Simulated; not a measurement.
The elements of this relaxed trial crystal are hidden behind letters.

```
lattice vectors (Å)
   4.9102    0.0000    0.0000
   0.0000    4.9102    0.0000
   0.0000    0.0000    5.7403
fractional positions
X 0.5000 0.5000 0.0000
X 0.0000 0.0000 0.0000
X 0.0000 0.5000 0.1296
X 0.5000 0.0000 0.8704
Z 0.5000 0.5000 0.5000
Z 0.0000 0.0000 0.5000
Q 0.0000 0.5000 0.4859
Q 0.5000 0.0000 0.5141
```

These are results of DFT PBE, scalar-relativistic, plane waves, PAW, not measurements. The final run on the 8-atom cell used 420 eV, a Γ-centred 8×8×8 mesh, 0.10 eV smearing and no spin polarisation.

| Quantity | Value |
| --- | --- |
| Space group | P4/nmm (No. 129) |
| Conventional cell | a = 4.910 Å, c = 5.740 Å |
| Volume per atom | 17.30 Å³ |
| Density | 6.37 g/cm³ |
| Formation energy | −0.35 eV/atom |
| Gap on the 8×8×8 mesh of the 8-atom cell | 0 eV (a metal) |

Energies are uncorrected and count from the elements' standard states at the same level.

Problem. X is a d-block element of period 4, Z is a p-block element of period 5 and Q is a p-block element of period 2. Which elements are they?

Solution. X = Zn, Z = Sn, Q = O, so the formula is Zn2SnO. Density times volume gives a mean mass of 6.37 × 17.30/1.6605 = 66.4 u per atom, and this set has 66.4 u. Zn on a site of symmetry -4m2 is surrounded by 4 Zn at 2.57 Å and 2 Sn at 2.87 Å; Sn is surrounded by 4 O at 2.46 Å, 2 Zn at 2.87 Å and 4 Zn at 3.25 Å; O has 1 Zn at 2.05 Å and 4 Sn at 2.46 Å; 1 more site not described. Other sets within the hints have nearly the same mass, so mass alone doesn't settle it; this one was computed.

Symmetry constrained the relaxation, so the result can be a saddle point. Another cell of Zn2SnO relaxed alike, in Cmmm, lies 25 meV/atom lower, so this cell isn't the stable form at this level.

Wall-clock times, where recorded: PBE single point (8 atoms), 28 s; PBE cell relaxation (4 runs, 4 to 8 atoms), 2.8 to 11 min each. They ran on one thread of Intel Xeon at 2.5 GHz (Skylake/Cascade Lake). Launch command: `dft run input.yaml --threads 1 --pin off --max-ram 2560MiB --backend cpu --events-out ev --progress --plain --runs-dir out`. The times give a sense of scale, and aren't a controlled comparison. The hosts were shared, so the times are rough. The program was a development build.
